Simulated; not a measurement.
System: CeB₂C₂, a cell derived from the structure in space group 127 by a strain and random displacements, 10 atoms in the cell.

Computed with an electronic-structure code, PBE, plane waves, PAW datasets (earlier set, tuned by hand).

Cutoff 820 eV; k-mesh 3×2×2 Γ-centred; Fermi–Dirac smearing of 0.15 eV; no spin polarisation; no spin–orbit coupling.

```
CELL_PARAMETERS angstrom
-0.01509 0.01729 3.85016
5.45250 -0.02215 -0.02132
-0.02215 5.38018 0.02443
ATOMIC_POSITIONS crystal
Ce 0.78597 0.75645 0.31188
Ce 0.78535 0.23468 0.82578
B 0.28381 0.87201 0.94555
B 0.28407 0.10637 0.43630
B 0.29488 0.59723 0.67721
B 0.29322 0.38006 0.17997
C 0.27403 0.91347 0.63705
C 0.28094 0.08669 0.14085
C 0.29159 0.40059 0.45392
C 0.27230 0.58755 0.96761
```

(1) Would the cell expand or shrink if it were free to relax?

(2) Which atom feels the largest force? Give all forces.

Answers

(1) The pressure is -2.71 GPa, so at these settings the cell is stretched and would shrink on average; the stress has mixed signs (xx, yy, zz: -5.08, 1.23, -4.27 GPa).

(2) C9, 4.348 eV/Å.

```
atom  Fx (eV/Å)  Fy (eV/Å)  Fz (eV/Å)
 Ce1     -0.712     -0.021     -0.046
 Ce2      0.343     -0.760      0.038
  B3      1.512     -0.723     -0.188
  B4      0.439      0.375      0.115
  B5      0.523     -2.006     -0.463
  B6      1.008     -3.270     -0.225
  C7     -1.748      1.329      0.318
  C8     -1.088     -0.243      0.129
  C9      1.250      4.164     -0.053
 C10     -1.528      1.154      0.375
```

The stress includes the program's correction for the finite plane-wave basis.

The k-mesh is coarse, so these values belong to this mesh and can lie far from the converged ones. The open f shell is treated without spin here, so this is a model state and not the ground state.
